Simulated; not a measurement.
Computed with DFT PBE, scalar-relativistic, plane waves, PAW. All cells share a 420 eV cutoff and Γ-centred k meshes spaced about 0.3 Å⁻¹ or finer (0.25 for metals, 2π included). No spin polarisation.

These are static total energies at zero pressure.

Compare these two cells of ScAg3B2, each relaxed at this level.

1. Space group I4/mmm (No. 139), tetragonal, a = 4.646 Å, c = 8.801 Å. Sc is surrounded by 4 B at 2.32 Å and 12 Ag at 3.20–3.29 Å; Ag on a site of symmetry -4m2 is surrounded by 2 B at 2.20 Å, 4 Sc at 3.20 Å and 8 Ag at 3.20–3.29 Å; around Ag on a site of symmetry 4/mmm lie 4 B at 2.32 Å, 8 Ag at 3.20 Å and 4 Sc at 3.29 Å; B is surrounded by 4 Ag at 2.20–2.32 Å and 2 Sc at 2.32 Å.

2. Space group P-6m2 (No. 187), hexagonal, a = 4.025 Å, c = 6.621 Å. Sc has 6 B at 2.47 Å, 6 Ag at 2.91 Å and 2 Ag at 3.31 Å; Ag on a site of symmetry 3m has 3 B at 2.50 Å, 3 Ag at 2.80 Å, 3 Sc at 2.91 Å and 1 Ag at 3.12 Å; Ag on a site of symmetry -6m2 has 6 Ag at 2.80 Å, 2 Sc at 3.31 Å and 6 B at 3.40 Å; around B lie 1 B at 1.66 Å, 3 Sc at 2.47 Å, 3 Ag at 2.50 Å and 6 Ag at 3.40–3.47 Å.

Question: Which would you expect to be lower, and how large is the difference?

Answer: Cell 2 is lower, by 139 meV/atom. Cell 1 has space group I4/mmm (No. 139), 15.8 Å³/atom and no gap on its mesh; cell 2 has space group P-6m2 (No. 187), 15.5 Å³/atom and no gap. Counting B atoms around Ag and Sc (those within 1.25 times the shortest such distance or 1.15 times the sum of covalent radii; the shortest distance is added where it is long for a bond; a slash parts the counts of unlike sites), cell 1 has Sc 4, Ag 2/4 and cell 2 has Sc 6, Ag 3/6 from 3.4 Å. Cell 2 holds B–B pairs (shortest 1.66 Å); in cell 1 the shortest B–B distance is 3.29 Å. Even the lower one lies +0.23 eV/atom against the reference forms of the elements (uncorrected), so neither is stable at this level. Both come from trial cells of a structure search.

Trial moments fell under 0.15 μB along the way in I4/mmm and P-6m2; another start might hold them. With atoms moved at random, cell 2 came back. Cell 1 had no clear such test and can be a saddle point.

Wall times, where recorded: PBE single point (2 runs, 6 atoms), 21 to 24 s each on one thread; PBE cell relaxation (2 runs, 6 atoms), 79 s to 2.2 min each on one thread; PBE phonon run, 9.7 min on 3 threads. They ran on Arm Neoverse V2. Launch command of the longest: `dft run input.yaml --threads 3 --pin off --max-ram 7680MiB --backend cpu --events-out ev --progress --plain --runs-dir out`. Each time covers all that its run computed. The hosts were shared with other jobs. The program was a development build.
